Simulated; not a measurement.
# Structure optimisation: germanium, simple cubic

All numbers below come from an electronic-structure code, DFT, LDA (PW92), plane waves (420 eV) with PAW, scalar-relativistic. The PAW files were generated under PBE, with cores re-solved for the functional.

k-point mesh 11×11×11, Fermi-Dirac smearing 0.1 eV, no spin polarisation. Cell and atoms relax.

Starting structure:

```yaml
crystal:
  lattice:
    - [2.749147533, 0.0, 0.0]
    - [0.0, 2.749147533, 0.0]
    - [0.0, 0.0, 2.749147533]
  atoms:
    - { symbol: Ge, position: [0.0, 0.0, 0.0] }
hamiltonian:
  xc: lda
  pseudopotentials:
    kind: paw
    paw:
      Ge: "pseudopotentials/Ge.paw"
basis:
  ecutwfc: 420
  fft_grid_basis: typed
kpoints:
  mp_grid: { grid: [11, 11, 11], shift: [0, 0, 0] }
magnetization:
  spin_polarized: false
scf:
  occupations: { method: fermi_dirac, width: 0.1 }
relax:
  max_steps: 60
  f_tol: 0.01
  cell: {}
```

Question: What cell does the relaxation end in?

Answer: Pm-3m with a = 2.647 Å; 18.54 Å³ per atom against 20.78 at the start (-10.8 %).

Question: How much energy does the relaxation gain?

Answer: 55.2 meV per atom.

Cost: the run behind this needed 2.5 s of wall time on 2 threads of Arm Neoverse V1. The command was `dft run input.yaml --threads 2 --pin off --max-ram 5120MiB --backend cpu --events-out ev --progress --plain --runs-dir out`. The host was shared, and the program was a development build.
